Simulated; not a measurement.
Level of theory: DFT PBE, scalar-relativistic, plane waves, PAW. All cells share a 420 eV cutoff and Γ-centred k meshes spaced about 0.3 Å⁻¹ or finer (0.25 for metals, 2π included). No spin polarisation.

These relaxed cells of BeZn3Se4 all derive from the zinc-blende structure, more or less distorted, and differ in how Be and Zn are arranged on its sites.

Cell 1.

```
Be Zn Se
1.0
    -2.79761    2.79761    5.57744
     2.79761   -2.79761    5.57744
     2.79761    2.79761   -5.57744
Be Zn Se
1 3 4
Direct
  0.00000 0.00000 0.00000
  0.25000 0.75000 0.50000
  0.75000 0.25000 0.50000
  0.50000 0.50000 0.00000
  0.35084 0.88509 0.00000
  0.11491 0.11491 0.46575
  0.64916 0.64916 0.53425
  0.88509 0.35084 0.00000
```

Cell 2.

```
Be Zn Se
1.0
     3.94058    0.00000    0.00000
     0.00000    3.94058    0.00000
     0.00000    0.00000   11.28536
Be Zn Se
1 3 4
Direct
  0.00000 0.00000 0.00000
  0.50000 0.50000 0.76192
  0.50000 0.50000 0.23808
  0.00000 0.00000 0.50000
  0.50000 0.00000 0.89395
  0.00000 0.50000 0.10605
  0.50000 0.00000 0.36901
  0.00000 0.50000 0.63099
```

Cell 3.

```
Be Zn Se
1.0
     5.59383    0.00000    0.00000
     0.00000    5.59383    0.00000
     0.00000    0.00000    5.59383
Be Zn Se
1 3 4
Direct
  0.00000 0.00000 0.00000
  0.00000 0.50000 0.50000
  0.50000 0.50000 0.00000
  0.50000 0.00000 0.50000
  0.23551 0.76449 0.76449
  0.76449 0.76449 0.23551
  0.76449 0.23551 0.76449
  0.23551 0.23551 0.23551
```

Q: Which ordering is lowest in energy, and how far above it lie the others?

A: Cell 1 (I-42m) is lowest; cell 3 (P-43m) lies 7 meV/atom higher and cell 2 (P-4m2) lies 13 meV/atom higher. Cell 1, 21.8 Å³/atom, gap 1.74 eV on its mesh: Be is surrounded by 4 Se at 2.26 Å; Zn on a site of symmetry -4 has 4 Se at 2.47 Å; Zn on a site of symmetry -42m is surrounded by 4 Se at 2.49 Å; Se has 1 Be at 2.26 Å and 3 Zn at 2.47–2.49 Å. Cell 3, 21.9 Å³/atom, gap 1.75 eV on its mesh: Be has 4 Se at 2.28 Å; Zn has 4 Se at 2.47 Å; Se has 1 Be at 2.28 Å and 3 Zn at 2.47 Å. Cell 2, 21.9 Å³/atom, gap 1.63 eV on its mesh: Be has 4 Se at 2.31 Å; around Zn on a site of symmetry 2mm lie 4 Se at 2.46–2.47 Å; Zn on a site of symmetry -4m2 has 4 Se at 2.46 Å; Se on its first site has 2 Be at 2.31 Å and 2 Zn at 2.47 Å; 1 more site not described.

Kohn–Sham gaps at this level usually fall short of measured ones. With atoms moved at random, cell 1 and cell 3 came back. Cell 2 had no clear such test and can be a saddle point. Other orderings may lie lower. Some structure types and database cells were kept out of the candidates from the start, so a known form may be missing.

Cost: 3 of the runs behind this (PBE cell relaxation; inputs of 8 atoms) took 66 s to 4.1 min of wall time each, on one thread of Intel Xeon at 2.7 GHz. Launch command: `dft run input.yaml --threads 1 --pin off --max-ram 2560MiB --backend cpu --events-out ev --progress --plain --runs-dir out`. The hosts were shared, so the times are rough. The program was a development build.
